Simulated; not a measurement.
**LaVO₃: single run**

Launch command:

```bash
dft run input.yaml --threads 1 --pin off --max-ram 2560MiB --backend cpu --events-out ev --progress --plain --runs-dir out
```

input.yaml:

```yaml
crystal:
  lattice:
    - [3.97040265, 0.0, 0.0]
    - [0.0, 3.97040265, 0.0]
    - [0.0, 0.0, 3.97040265]
  atoms:
    - { symbol: V, position: [0.0, 0.0, 0.0], spin: 1.5 }
    - { symbol: O, position: [0.5, 0.0, 0.0] }
    - { symbol: O, position: [0.0, 0.5, 0.0] }
    - { symbol: O, position: [0.0, 0.0, 0.5] }
    - { symbol: La, position: [0.5, 0.5, 0.5] }
kpoints:
  mp_grid: { grid: [5, 5, 5], shift: [0, 0, 0] }
magnetization:
  spin_polarized: true
scf:
  occupations: { method: fermi_dirac, width: 0.0111 }
  max_iter: 80
hamiltonian:
  pseudopotentials: { kind: paw }
  xc: r2scan
  hubbard: { sites: [{ species: V, l: d, u_eff: 20.0 }] }
basis:
  ecutwfc: 500
output:
  forces: true
  stress: true
  eigenvalues: true
```

Origin of the cell: a known structure type with other elements, at an estimated volume, so it need not be a known compound.

Output (shortened):

```
V: projections on atomic orbitals take those of the free atom [Ne] 3s2 3p6 3d3 4s2, of charge +0.00 (hamiltonian.pseudopotentials.projection_atoms); the dataset's partial waves leave at most […]
O: projections on atomic orbitals take those of the free atom [He] 2s2 2p4, of charge +0.00 (hamiltonian.pseudopotentials.projection_atoms); the dataset's partial waves leave at most 1.9e-8 o […]
La: projections on atomic orbitals take those of the free atom [Kr 4d10] 4f0 5s2 5p6 5d1 6s2, of charge +0.00 (hamiltonian.pseudopotentials.projection_atoms); the dataset's partial waves leav […]
Pseudopotentials: kind: paw
Pseudopotential: V, paw, valence charge 13, recommended cutoff 500 eV (meta_gga), V.paw
Pseudopotential: O, paw, valence charge 6, recommended cutoff 500 eV (meta_gga), O.paw
Pseudopotential: La, paw, valence charge 11, recommended cutoff 500 eV (meta_gga), La.paw
Functional definition: r2SCAN
  exchange = r2scan_x(k0 = k0, k1 = k1, a1 = a1)
  correlation = r2scan_c
Crystal: 5 atoms, lattice volume = 62.590 Å³
[… 16 lines left out …]
Initial density: superposition of atomic densities (chi_scale 0.1, normalization cell, long waves kept (reshape's long-wave potential 0.00 eV rms))
Starting moments: Σ|m| = 1.5 μB on 1 of 5 sites
Functional: x = r2scan, c = r2scan; τ floored in thin density (d = 2e-4 eV/Å³)
SCF iter   1: F=—  HF=-10877.066916 eV  Δρ=4.42e-2  dr2=1.78e0  dr2_τ=8.30e-2  dr2_m=4.38e-1  M=1.987 μB ∫|m|=2.592 μB
SCF iter   2: F=—  HF=-10879.196011 eV  Δρ=2.78e-2  dr2=4.14e-1  dr2_τ=1.77e-2  dr2_m=1.49e-1  M=2.000 μB ∫|m|=2.799 μB  defer=16  κ⁻¹=1.0e0(r=1)
SCF iter   3: F=—  HF=-10880.861025 eV  Δρ=2.29e-2  dr2=3.78e-1  dr2_τ=1.22e-2  dr2_m=3.60e-2  M=2.000 μB ∫|m|=3.029 μB  defer=16  κ⁻¹=3.7e-2(r=2)
SCF iter   4: F=—  HF=-10882.237286 eV  Δρ=2.19e-2  dr2=4.11e-1  dr2_τ=8.55e-3  dr2_m=3.26e-2  M=2.000 μB ∫|m|=3.280 μB  defer=17  κ⁻¹=2.0e-3(r=3)
[… 23 lines left out …]
SCF iter  28: F=—  HF=-10879.546360 eV  Δρ=4.43e-2  dr2=1.11e0  dr2_τ=1.81e-2  dr2_m=2.82e-1  M=2.000 μB ∫|m|=3.458 μB  defer=14
SCF iter  29: F=—  HF=-10885.513915 eV  Δρ=2.06e-5  dr2=4.93e-7  dr2_τ=1.77e-8  dr2_m=2.46e-8  M=2.000 μB ∫|m|=3.967 μB  defer=14
SCF iter  30: F=—  HF=-10885.513915 eV  Δρ=1.39e-5  dr2=3.05e-7  dr2_τ=6.74e-9  dr2_m=1.29e-9  M=2.000 μB ∫|m|=3.967 μB  defer=14  κ⁻¹=1.0e0(r=1)
SCF iter  31: F=-10885.513915 eV  HF=-10885.513915 eV  Δρ=6.05e-6  dr2=7.74e-8  dr2_τ=9.20e-10  dr2_m=1.18e-9  M=2.000 μB ∫|m|=3.967 μB
SCF 2 converged in 4 iterations: F = -10885.513915 eV  dr2 = 9.76e-9
an SCF along what the orbitals of the run's state read of its open shells (or to have them read: on a GPU, or by another smearing), with 40 of the crystal's symmetry operations given up (21 k […]
this state was not tested for a lower state beside it, because the mixer in use, unlike msr1, does not test its closes by its own steps (another_mixer; see scf.mixing.algorithm and scf.lower_state_search)
SCF converged after 31 iterations
Magnetization: 2.0000 μB (22.0000 up, 20.0000 down)
Absolute magnetization: 3.9624 μB (∫|ρ↑−ρ↓|, with the PAW one-centre terms)
Spin contamination: 0.9386 ħ² per cell (⟨S²⟩ above its minimum at these occupations)
Per-site moments (μB) at R_I (Å): [(2.195826, 0.818896), (-0.304477, 0.818896), (-0.304477, 0.818896), (-0.304477, 0.818896), (0.032144, 1.158093)]
[… 27 lines left out …]
  atom   2  O     -0.000000    -0.000000     0.000000
  atom   3  O      0.000000     0.000000     0.000000
  atom   4  O      0.000000     0.000000     0.000000
  atom   5  La     0.000000    -0.000000    -0.000000
  max |Σ_I F_I| component: 0.0 eV/Å
--- Stress (GPa, compression-positive) ---
       21.724874       0.000000       0.000000
        0.000000      21.724874       0.000000
        0.000000       0.000000      21.724874
  P = ⅓ Tr σ = 21.7249 GPa (217.249 kbar)
Occupation matrices written to <dir>
```

Problem. What went wrong?

Solution. It holds an enormous U: `hamiltonian.hubbard` typed as { sites: [{ species: V, l: d, u_eff: 20.0 }] }. The run converged. Its numbers aren't properties of the system.

It ran for 35 s on 1 thread of Intel(R) Xeon(R) Platinum 8259CL CPU @ 2.50GHz (Skylake/Cascade Lake), on a shared host, peak memory 0.73 GiB, from the program's own first density.
